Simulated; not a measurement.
## What strain does to BP (zincblende)

Zincblende BP, relaxed with r2SCAN in a PAW code. It is cubic, F-43m (No. 216); a = 4.537 Å in the conventional setting, 11.67 Å³ an atom. B is surrounded by 4 P at 1.96 Å; P is surrounded by 4 B at 1.96 Å.

The axes x, y and z are those of this cell:
```xyz
2
Lattice="0.0000 2.2683 2.2683 2.2683 0.0000 2.2683 2.2683 2.2683 0.0000" Properties=species:S:1:pos:R:3 pbc="T T T"
B     0.0000    0.0000    0.0000
P     1.1342    1.1342    1.1342
```

Unstrained: PBE gives an indirect gap of 1.238 eV, from Γ to Γ–X (0.83 of the way from Γ); the least direct gap is 3.405 eV at Γ. r2SCAN gives an indirect gap of 1.410 eV, from Γ to Γ–X (0.83 of the way from Γ); the least direct gap is 3.602 eV at Γ. The HSE06 gap is indirect, 1.964 eV (Γ to Γ–X (0.83 of the way from Γ)), below the direct gap of 4.344 eV at Γ. Meshes: PBE 10×10×10, r2SCAN 10×10×10, HSE06 6×6×6. Strains are changes of length per length, and xy shears are angles. After each strain the atoms were relaxed again with r2SCAN within the symmetry that the strain leaves, so tilts or polar shifts that break it weren't tested; points keep the names that they have in the unstrained zone. Calculated for a static, non-magnetic cell.

Changes of the least gap in eV (an overlap counts as a negative gap):
```json
{"strain": "xy shear, engineering strain (angle) +4.13 %", "volume change (%)": "0.0", "space group": "Imm2", "PBE": "-0.370", "r2SCAN": "-0.384", "HSE06": "-0.382", "energy rise, r2SCAN (meV/atom)": "12.3"}
{"strain": "uniaxial +1.88 % along x", "volume change (%)": "+1.9", "space group": "I-4m2", "PBE": "-0.113", "r2SCAN": "-0.120", "HSE06": "-0.120", "energy rise, r2SCAN (meV/atom)": "4.6"}
{"strain": "uniaxial -2.47 % along z", "volume change (%)": "-2.5", "space group": "I-4m2", "PBE": "-0.413", "r2SCAN": "-0.432", "HSE06": "-0.430", "energy rise, r2SCAN (meV/atom)": "8.2"}
```

Xy shear, engineering strain (angle) +4.13 %. HSE06: the gap goes from 1.964 to 1.582 eV (-0.382 eV); the edges go from Γ → Γ–X (0.83) to Γ → X; with r2SCAN the top three valence levels at Γ, degenerate before, become 1+1+1 from the top over 348 meV. Stress change with r2SCAN, compression positive: xx +0.36, yy +0.36, zz -0.03, xy -8.17 GPa.

Uniaxial +1.88 % along x, other directions held. HSE06: the gap goes from 1.964 to 1.844 eV (-0.120 eV); the edges go from Γ → Γ–X (0.83) to Γ → Γ–X (0.82); with r2SCAN the top three valence levels at Γ, degenerate before, become 2+1 from the top over 197 meV. Stress change with r2SCAN, compression positive: xx -6.65, yy -1.25, zz -1.25 GPa.

Uniaxial -2.47 % along z, other directions held. HSE06: the gap goes from 1.964 to 1.534 eV (-0.430 eV); with r2SCAN the top three valence levels at Γ, degenerate before, become 1+2 from the top over 256 meV. Stress change with r2SCAN, compression positive: xx +2.06, yy +2.06, zz +9.17 GPa.

Where an edge lies off the special points, it is a point of the mesh or the k point where a search put PBE's edge or least direct gap, reused for the other functionals, whose own edges may lie a little apart.

The meshes of the hybrids are coarse, so their gaps aren't converged to the digits shown.

The splittings at Γ are without spin-orbit coupling, which regroups them where it is of like size or larger.

Wall times with 2 atoms in the input: PBE single point (4 runs), 0.65 to 1.1 s each on 2 to 4 threads; r2SCAN single point (4 runs), 1.1 to 1.8 s each on 2 to 4 threads; HSE06 single point (4 runs), 8.1 to 35 s each on 2 to 4 threads, plus one NVIDIA H100 GPU for one of the runs. They ran on 2 to 4 threads of AMD EPYC 7R13 (Zen 3) or Intel Xeon 6975P-C (Granite Rapids), plus one NVIDIA H100 GPU for one of the runs. Each time covers all that its run computed. The hosts were shared, and the program was a development build.
